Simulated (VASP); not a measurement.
# CdO (Pm-3m) in VASP: further runs

The runs below take CdO through relaxation of cell and atoms, with PBE.

Everything below comes from runs of VASP 6.6.1. Logs are shortened: lines on timing, memory, paths and dates and some standing lists are left out, and cuts for length are marked.

**1. The structure**

It takes space group Pm-3m (No. 221, cubic). Conventional cell: a = 2.940 Å, b = 2.940 Å, c = 2.940 Å, α = 90.00°, β = 90.00°, γ = 90.00°. Cd (site symmetry m-3m) is surrounded by 8 O at 2.55 Å. Around O (site symmetry m-3m) lie 8 Cd at 2.55 Å.

The cell was built by a generator and needn't be a form met in nature.

**2. Relaxation of cell and atoms, PBE, target pressure 0.0001 GPa, at which the enthalpy is minimised**

Contents of INCAR:

```
SYSTEM = CdO
ALGO = Fast
EDIFF = 1E-7
EDIFFG = -0.002
ENCUT = 520
GGA = PE
IBRION = 2
ISIF = 3
ISMEAR = 0
LASPH = .True.
LCHARG = .False.
LREAL = .False.
LWAVE = .False.
NELM = 80
NSW = 80
PREC = Accurate
PSTRESS = 0.001
SIGMA = 0.1
```

Contents of KPOINTS:

```
k-points
0
Gamma
  10 10 10
  0 0 0
```

Contents of POSCAR:

```
CdO                                     
1.0
    2.9397438554     -0.0000000000      0.0000000000
   -0.0000000000      2.9397438554      0.0000000000
   -0.0000000000     -0.0000000000      2.9397438554
  Cd              O             
     1     1
Direct
     0.0000000000000000    0.0000000000000000    0.0000000000000000
     0.5000000000000000    0.5000000000000000    0.5000000000000000
```

Potentials or basis: VASP PAW PBE potentials, release 64 (Cd, O).

Command:

```
$ cat potpaw_PBE.64/Cd/POTCAR potpaw_PBE.64/O/POTCAR > POTCAR
$ mpirun -np 1 vasp_std > vasp.out
```

OUTCAR:

```text
SYSTEM = CdO
   EDIFF = 1E-7
   EDIFFG = -0.002
   ENCUT = 520
   GGA = PE
   IBRION = 2
   ISIF = 3
   ISMEAR = 0
   LASPH = .True.
   LREAL = .False.
   NELM = 80
   NSW = 80
   PREC = Accurate
   PSTRESS = 0.001

 ion  position               nearest neighbor table
   1  0.000  0.000  0.000-   2 2.55   2 2.55   2 2.55   2 2.55   2 2.55   2 2.55   2 2.55   2 2.55

   2  0.500  0.500  0.500-   1 2.55   1 2.55   1 2.55   1 2.55   1 2.55   1 2.55   1 2.55   1 2.55

  LATTYP: Found a simple cubic cell.
 ALAT       =     2.9397438554

  Lattice vectors:

 A1 = (   2.9397438554,   0.0000000000,   0.0000000000)
 A2 = (   0.0000000000,   2.9397438554,   0.0000000000)
 A3 = (   0.0000000000,   0.0000000000,   2.9397438554)

Analysis of symmetry for initial positions (statically):
=====================================================================
 Subroutine PRICEL returns:
 Original cell was already a primitive cell.

 Routine SETGRP: Setting up the symmetry group for a
 simple cubic supercell.

 Subroutine GETGRP returns: Found 48 space group operations
 (whereof 48 operations were pure point group operations)
 out of a pool of 48 trial point group operations.

The static configuration has the point symmetry O_h .

Analysis of symmetry for dynamics (positions and initial velocities):
=====================================================================
 Subroutine PRICEL returns:
 Original cell was already a primitive cell.

 Routine SETGRP: Setting up the symmetry group for a
 simple cubic supercell.

 Subroutine GETGRP returns: Found 48 space group operations
 (whereof 48 operations were pure point group operations)
 out of a pool of 48 trial point group operations.

The dynamic configuration has the point symmetry O_h .

 Subroutine INISYM returns: Found 48 space group operations
 (whereof 48 operations are pure point group operations),
 and found     1 'primitive' translations

----------------------------------------------------------------------------------------

                                     Primitive cell

  volume of cell :      25.4055

  direct lattice vectors                    reciprocal lattice vectors
     2.939743855  0.000000000  0.000000000     0.340165691  0.000000000  0.000000000
     0.000000000  2.939743855  0.000000000     0.000000000  0.340165691  0.000000000
     0.000000000  0.000000000  2.939743855     0.000000000  0.000000000  0.340165691

  length of vectors
     2.939743855  2.939743855  2.939743855     0.340165691  0.340165691  0.340165691

  position of ions in fractional coordinates (direct lattice)
     0.000000000  0.000000000  0.000000000
     0.500000000  0.500000000  0.500000000

  ion indices of the primitive-cell ions
   primitive index   ion index
                 1           1
                 2           2

----------------------------------------------------------------------------------------

 KPOINTS: k-points

Automatic generation of k-mesh.
 Grid dimensions read from file:
 generate k-points for:   10   10   10

 Generating k-lattice:

  Cartesian coordinates                     Fractional coordinates (reciprocal lattice)
     0.034016569  0.000000000  0.000000000     0.100000000  0.000000000  0.000000000
     0.000000000  0.034016569  0.000000000     0.000000000  0.100000000  0.000000000
     0.000000000  0.000000000  0.034016569     0.000000000  0.000000000  0.100000000

  Length of vectors
     0.034016569  0.034016569  0.034016569

  Shift w.r.t. Gamma in fractional coordinates (k-lattice)
     0.000000000  0.000000000  0.000000000

 Subroutine IBZKPT returns following result:
 ===========================================

 Found     56 irreducible k-points:

 Following reciprocal coordinates:
            Coordinates               Weight
  0.000000  0.000000  0.000000      1.000000
  0.100000  0.000000  0.000000      6.000000
  0.200000  0.000000  0.000000      6.000000
  0.300000  0.000000  0.000000      6.000000
  0.400000  0.000000  0.000000      6.000000
  0.500000  0.000000  0.000000      3.000000
[... 16 lines left out ...]
  0.200000  0.100000  0.100000     24.000000
  0.300000  0.100000  0.100000     24.000000
 [... further k-points ...]
   k-points           NKPTS =     56   k-points in BZ     NKDIM =     56   number of bands    NBANDS=     13
   number of dos      NEDOS =    301   number of ions     NIONS =      2
   total plane-waves  NPLWV =  13824
   dimension x,y,z NGX =    24 NGY =   24 NGZ =   24
   dimension x,y,z NGXF=    48 NGYF=   48 NGZF=   48
   ions per type =               1   1
   NGX,Y,Z   is equivalent  to a cutoff of  13.57, 13.57, 13.57 a.u.
   NGXF,Y,Z  is equivalent  to a cutoff of  27.14, 27.14, 27.14 a.u.
 SYSTEM =  CdO
   PREC   = accura    normal or accurate (medium, high low for compatibility)
   ISTART =      0    job   : 0-new  1-cont  2-samecut
   ICHARG =      2    charge: 1-file 2-atom 10-const
   ISPIN  =      1    spin polarized calculation?
   LNONCOLLINEAR =      F non collinear calculations
   LSORBIT =      F    spin-orbit coupling
   LASPH  =      T    aspherical Exc in radial PAW
   ENCUT  =  520.0 eV  38.22 Ry    6.18 a.u.   5.47  5.47  5.47*2*pi/ulx,y,z
   NELM   =     80;   NELMIN=  2; NELMDL= -5     # of ELM steps
   EDIFF  = 0.1E-06   stopping-criterion for ELM
   LREAL  =      F    real-space projection
   EDIFFG = -.2E-02   stopping-criterion for IOM
   NSW    =     80    number of steps for IOM
   IBRION =      2    ionic relax: 0-MD 1-quasi-New 2-CG
   NFREE  =      1    steps in history (QN), initial steepest desc. (CG)
   ISIF   =      3    stress and relaxation
   ISYM   =      2    0-nonsym 1-usesym 2-fastsym
   POTIM  = 0.5000    time-step for ionic-motion
   TEBEG  =    0.0;   TEEND  =   0.0 temperature during run
   PSTRESS=    0.0 pullay stress
   NELECT =      18.0000    total number of electrons
   NUPDOWN=      -1.0000    fix difference up-down
   EMIN   =  10.00;   EMAX   =-10.00  energy-range for DOS
   EFERMI =   0.00;   METHOD = LEGACY
   ISMEAR =     0;   SIGMA  =   0.10  broadening in eV -4-tet -1-fermi 0-gaus
   EFERMI_NEDOS =   21; number of points for ismear=-14 and -15
   IALGO  =     68    algorithm
   IMIX   =      4    mixing-type and parameters
     AMIX     =   0.40;   BMIX     =  1.00
     AMIX_MAG =   1.60;   BMIX_MAG =  1.00
  volume/ion in A,a.u.               =      12.70        85.72
  Fermi-wavevector in a.u.,A,eV,Ry     =   1.459451  2.757962 28.980370  2.129997
  Thomas-Fermi vector in A             =   2.576017
   LORBIT       =      0    0 simple, 1 ext, 2 COOP (PROOUT), +10 PAW based schemes
   GGA     = PE    functional components
   LHFCALC =     F    Hartree Fock is set to
   AEXX    =    0.0000 exact exchange contribution
   IVDW    =     0    specifies the selected vdW correction
   LEPSILON=     F    determine dielectric tensor
   LRPA    =     F    only Hartree local field effects (RPA)
 conjugate gradient relaxation of ions
 non-spin polarized calculation
 RMM-DIIS sequential band-by-band and
 Gauss-broadening in eV      SIGMA  =   0.10
  energy-cutoff  :      520.00
  volume of cell :       25.41
 maximum number of plane-waves:       711
 NGX is ok and might be reduce to    24
   NGX = 11   NGY = 11   NGZ = 11

--------------------------------------- Ionic step        1  -------------------------------------------

 number of electron      17.9999993 magnetization

 Free energy of the ion-electron system (eV)
  ---------------------------------------------------
  ext. energy  EPLUGINS =         0.00000000
  ---------------------------------------------------
  free energy    TOTEN  =        -6.93936488 eV

  energy without entropy =       -6.93782000  energy(sigma->0) =       -6.93859244

------------------------ aborting loop because EDIFF is reached ----------------------------------------

  FORCE on cell =-STRESS in cart. coord.  units (eV):
  Direction    XX          YY          ZZ          XY          YZ          ZX
  --------------------------------------------------------------------------------------
  -------------------------------------------------------------------------------------
  Total        0.0345093      0.0345093      0.0345093     -0.0000000     -0.0000000     -0.0000000
  in kB        2.1762986      2.1762986      2.1762986     -0.0000000     -0.0000000     -0.0000000
  external PRESSURE =       2.1752986 kB  Pullay stress =       0.0010000 kB

 VOLUME and BASIS-vectors are now :
 -----------------------------------------------------------------------------
  energy-cutoff  :      520.00
  volume of cell :       25.41
      direct lattice vectors                 reciprocal lattice vectors
     2.939743855  0.000000000  0.000000000     0.340165691  0.000000000  0.000000000
     0.000000000  2.939743855  0.000000000     0.000000000  0.340165691  0.000000000
     0.000000000  0.000000000  2.939743855     0.000000000  0.000000000  0.340165691
[... 46 lines left out ...]
  FREE ENERGIE OF THE ION-ELECTRON SYSTEM (eV)
  ---------------------------------------------------
  free  energy   TOTEN  =        -6.9393871913 eV

  energy  without entropy=       -6.9378393589  energy(sigma->0) =       -6.93861328

  enthalpy is  TOTEN    =        -6.9393712948 eV   P V=        0.0000158965

--------------------------------------- Ionic step        3  -------------------------------------------

 number of electron      17.9999993 magnetization

 Free energy of the ion-electron system (eV)
  ---------------------------------------------------
  ext. energy  EPLUGINS =         0.00000000
  ---------------------------------------------------
  free energy    TOTEN  =        -6.93939386 eV

  energy without entropy =       -6.93784701  energy(sigma->0) =       -6.93862043

 E-fermi :   2.3225     XC(G=0): -11.9545

 val. band max:        2.2953588707   @ k =   0.5000   0.0000   0.0000
 cond. band min:       2.8643087203   @ k =   0.1000   0.1000   0.0000
 fundamental gap:      0.5689498496
 Fermi energy:         2.3225168021

 k-point     1 :       0.0000    0.0000    0.0000
  band No.  band energies     occupation
      1     -14.8177      2.00000
      2      -5.8844      2.00000
      3      -5.8844      2.00000
      4      -4.3732      2.00000
      5      -4.3732      2.00000
      6      -4.3732      2.00000
      7       0.6791      2.00000
      8       1.2977      2.00000
      9       1.2977      2.00000
     10       1.2977      2.00000
     11      16.3339      0.00000
     12      16.3339      0.00000
     13      18.0194      0.00000

 k-point     2 :       0.1000    0.0000    0.0000
  band No.  band energies     occupation
      1     -14.7546      2.00000
      2      -5.8713      2.00000
      3      -5.8161      2.00000
      4      -4.4423      2.00000
      5      -4.4423      2.00000
      6      -4.3687      2.00000
      7      -0.1988      2.00000
      8       1.3970      2.00000
      9       1.3970      2.00000
     10       2.1908      1.93754
     11      15.0430      0.00000
[... 339 lines left out ...]
 k-point    24 :       0.3000    0.1000    0.1000
  band No.  band energies     occupation
      1     -14.2735      2.00000
      2      -5.6716      2.00000
      3      -5.4659      2.00000
      4      -4.8817      2.00000
      5      -4.7638      2.00000
      6      -4.4464      2.00000
      7      -1.6750      2.00000
      8       1.2030      2.00000
      9       1.8076      2.00000
     10       5.1584      0.00000
     11      11.0294      0.00000
     12      15.1204      0.00000
     13      16.7375      0.00000

 [... further k-points ...]

------------------------ aborting loop because EDIFF is reached ----------------------------------------

  FORCE on cell =-STRESS in cart. coord.  units (eV):
  Direction    XX          YY          ZZ          XY          YZ          ZX
  --------------------------------------------------------------------------------------
  -------------------------------------------------------------------------------------
  Total        0.0010721      0.0010721      0.0010721     -0.0000000      0.0000000      0.0000000
  in kB        0.0674994      0.0674994      0.0674994     -0.0000000      0.0000000      0.0000000
  external PRESSURE =       0.0664994 kB  Pullay stress =       0.0010000 kB

 VOLUME and BASIS-vectors are now :
 -----------------------------------------------------------------------------
  energy-cutoff  :      520.00
  volume of cell :       25.45
      direct lattice vectors                 reciprocal lattice vectors
     2.941392808 -0.000000000 -0.000000000     0.339974993  0.000000000  0.000000000
    -0.000000000  2.941392808 -0.000000000     0.000000000  0.339974993  0.000000000
    -0.000000000 -0.000000000  2.941392808     0.000000000  0.000000000  0.339974993

 POSITION                                       TOTAL-FORCE (eV/Angst)
 -----------------------------------------------------------------------------------
      0.00000      0.00000      0.00000         0.000000      0.000000      0.000000
      1.47070      1.47070      1.47070        -0.000000     -0.000000      0.000000
 -----------------------------------------------------------------------------------
    total drift:                                0.000000      0.000000     -0.000000

  FREE ENERGIE OF THE ION-ELECTRON SYSTEM (eV)
  ---------------------------------------------------
  free  energy   TOTEN  =        -6.9393938596 eV

  energy  without entropy=       -6.9378470055  energy(sigma->0) =       -6.93862043

  enthalpy is  TOTEN    =        -6.9393779760 eV   P V=        0.0000158836

 reached required accuracy - stopping structural energy minimisation
```

Wall time 14 s (1 thread of Intel Xeon Platinum 8488C (Sapphire Rapids), shared host); peak memory 0.15 GiB.

Results:

```
Free energy                                            : -6.9394 eV
Relaxed volume                                         : 12.72 Å³/atom
Relaxed cell                                           : a = 2.941 Å, b = 2.941 Å, c = 2.941 Å, α = 90.00°, β = 90.00°, γ = 90.00°
Space group after relaxing (to 0.05 Å)                 : Pm-3m (No. 221)
Energy change on relaxing (the enthalpy is what falls) : -0.0 meV/atom
Ionic steps                                            : 3
Pressure after relaxing                                : 0.0 GPa
Band gap on the k mesh                                 : none (metal or under the smearing width)
```

Final structure:
```
CELL_PARAMETERS angstrom
2.94139 0.00000 0.00000
0.00000 2.94139 0.00000
0.00000 0.00000 2.94139
ATOMIC_POSITIONS crystal
Cd 0.00000 0.00000 0.00000
O 0.50000 0.50000 0.50000
```

Caveat: the cell is relaxed towards a set pressure, so the enthalpy falls and the energy may rise.

**3. Relaxation of cell and atoms, PBE, target pressure 150 GPa, at which the enthalpy is minimised**

This run uses another cell than the first one, of 8.87 Å³/atom, 0.698 times its volume.

INCAR, as its differences from that of step 2:

```diff
@@ -16,3 +16,3 @@
 PREC = Accurate
-PSTRESS = 0.001
+PSTRESS = 1500
 SIGMA = 0.1
```

KPOINTS is that of step 2.

Contents of POSCAR:

```
CdO                                     
1.0
    2.6080982287      0.0000000000     -0.0000000000
    0.0000000000      2.6080982287      0.0000000000
    0.0000000000      0.0000000000      2.6080982287
  Cd              O             
     1     1
Direct
     0.0000000000000000    0.0000000000000000    0.0000000000000000
     0.5000000000000000    0.5000000000000000    0.5000000000000000
```

Potentials or basis: VASP PAW PBE potentials, release 64 (Cd, O).

Command:

```
$ cat potpaw_PBE.64/Cd/POTCAR potpaw_PBE.64/O/POTCAR > POTCAR
$ mpirun -np 1 vasp_std > vasp.out
```

Run time: 26 s. Hardware: 1 thread of Intel Xeon Platinum 8488C (Sapphire Rapids), shared host; peak memory 0.14 GiB.

Results (log left out):

```
Free energy                                            : -4.2297 eV
Relaxed volume                                         : 8.38 Å³/atom
Relaxed cell                                           : a = 2.559 Å, b = 2.559 Å, c = 2.559 Å, α = 90.00°, β = 90.00°, γ = 90.00°
Space group after relaxing (to 0.05 Å)                 : Pm-3m (No. 221)
Energy change on relaxing (the enthalpy is what falls) : +401.9 meV/atom
Ionic steps                                            : 5
Pressure after relaxing                                : 150.0 GPa
Band gap on the k mesh                                 : 0.38 eV, indirect (least direct gap 2.80 eV)
```

The path:
```csv
step,energy change (eV),largest force (eV/Å),pressure (GPa),volume (Å³)
1,0.0000,0.0000,112.50,17.74
2,7.3751,0.0000,459.53,12.93
3,0.7031,0.0000,145.35,16.86
4,0.7787,0.0000,148.84,16.78
5,0.8038,0.0000,150.01,16.75
```

Final structure:
```
Cd O
1.0
     2.55877    0.00000    0.00000
     0.00000    2.55877    0.00000
     0.00000    0.00000    2.55877
Cd O
1 1
Direct
  0.00000 0.00000 0.00000
  0.50000 0.50000 0.50000
```

Levels at points of the mesh, in eV from the valence-band top:
```csv
k point,band 7,band 8,band 9,band 10,band 11,band 12
"(0.00, 0.00, 0.00)",-2.42,-2.42,-2.42,0.38,16.69,16.69
"(0.50, 0.00, 0.00)",-4.76,0.00,0.00,6.34,8.92,14.92
"(0.50, 0.50, 0.00)",-6.68,-5.98,-1.29,5.46,11.98,11.98
"(0.50, 0.50, 0.50)",-0.59,-0.59,-0.59,6.32,6.32,6.32
```

Caveat: the cell is relaxed towards a set pressure, so the enthalpy falls and the energy may rise. As with any semilocal functional, this PBE gap is likely too small.

**4. Relaxation of cell and atoms, PBE, target pressure 150 GPa, at which the enthalpy is minimised**

This run uses another cell than the first one, of 8.38 Å³/atom, 0.659 times its volume.

INCAR is that of step 3.

KPOINTS is that of step 3.

Contents of POSCAR:

```
CdO                                     
1.0
    2.5587742130     -0.0000000000      0.0000000000
   -0.0000000000      2.5587742130     -0.0000000000
   -0.0000000000      0.0000000000      2.5587742130
  Cd              O             
     1     1
Direct
     0.0000000000000000    0.0000000000000000    0.0000000000000000
     0.5000000000000000    0.5000000000000000    0.5000000000000000
```

Command:

```
$ cat potpaw_PBE.64/Cd/POTCAR potpaw_PBE.64/O/POTCAR > POTCAR
$ mpirun -np 1 vasp_std > vasp.out
```

Run time: 12 s. Hardware: 1 thread of Intel Xeon Platinum 8488C (Sapphire Rapids), shared host; peak memory 0.13 GiB.

It converged, with:

- Free energy: -4.2292 eV
- Energy change on relaxing (the enthalpy is what falls): -0.6 meV/atom
- Ionic steps: 3
- Pressure after relaxing: 150.0 GPa
- Band gap on the k mesh: 0.38 eV, indirect (least direct gap 2.80 eV)

Step by step:
```
step  energy change (eV)  largest force (eV/Å)  pressure (GPa)  volume (Å³)
   1              0.0000                0.0000          150.07        16.75
   2             -0.0081                0.0000          149.70        16.76
   3             -0.0012                0.0000          150.01        16.75
```

Final structure:
```
Cd O
1.0
     2.55884    0.00000    0.00000
     0.00000    2.55884    0.00000
     0.00000    0.00000    2.55884
Cd O
1 1
Direct
  0.00000 0.00000 0.00000
  0.50000 0.50000 0.50000
```

Levels at points of the mesh, in eV from the valence-band top:
```csv
k point,band 5,band 6,band 7,band 8,band 9,band 10,band 11,band 12,band 13
"(0.00, 0.00, 0.00)",-6.89,-6.89,-2.42,-2.42,-2.42,0.38,16.69,16.69,21.59
"(0.50, 0.00, 0.00)",-8.77,-6.76,-4.76,0.00,0.00,6.34,8.92,14.92,18.03
"(0.50, 0.50, 0.00)",-7.18,-6.68,-6.68,-5.98,-1.29,5.46,11.98,11.98,18.19
"(0.50, 0.50, 0.50)",-5.91,-5.91,-0.59,-0.59,-0.59,6.32,6.32,6.32,15.64
```

Caveat: the cell is relaxed towards a set pressure, so the enthalpy falls and the energy may rise.
